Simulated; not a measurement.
The calculation used an electronic-structure code, DFT PBE, scalar-relativistic, plane waves, PAW. All cells share a 420 eV cutoff and Γ-centred k meshes spaced at most about 0.3 Å⁻¹ (about 0.25 or finer for metals, 2π included). No spin polarisation.

Temperature and zero-point effects are left out.

Two relaxed structures of Ca₄Br:

A.

Space group P6/mmm (No. 191). a = 7.790 Å, b = 7.790 Å, c = 5.536 Å, α = 90.00°, β = 90.00°, γ = 120.00°
```tsv
atom	site	symmetry	x	y	z
Ca	3g	mmm	0.5000	0.0000	0.5000
Ca	1b	6/mmm	0.0000	0.0000	0.5000
Br	1a	6/mmm	0.0000	0.0000	0.0000
```

B.

Space group Pm-3m (No. 221). a = 5.859 Å, b = 5.859 Å, c = 5.859 Å, α = 90.00°, β = 90.00°, γ = 90.00°
```
atom  site  symmetry       x       y       z
  Ca    3c    4/mm.m  0.5000  0.0000  0.5000
  Ca    1a      m-3m  0.0000  0.0000  0.0000
  Br    1b      m-3m  0.5000  0.5000  0.5000
```

Question: Which would you expect to be lower, and how large is the difference?

Answer: B is lower, by 0.32 eV/atom. A has space group P6/mmm (No. 191), 58.2 Å³/atom and no gap on its mesh; B has space group Pm-3m (No. 221), 40.2 Å³/atom and no gap. Counting Ca atoms around Br (those within 1.25 times the shortest such distance or 1.15 times the sum of covalent radii, 1.27 where that leaves under three), A has Br 2 and B has Br 6. The denser one is the lower, and pressure would at first widen the difference. Both come from invented guesses. Shaken at random and relaxed again, B came back.

A magnetic state wasn't ruled out in cells without spin, among them P6/mmm, Pm-3m. Cells without such a test can be saddle points.
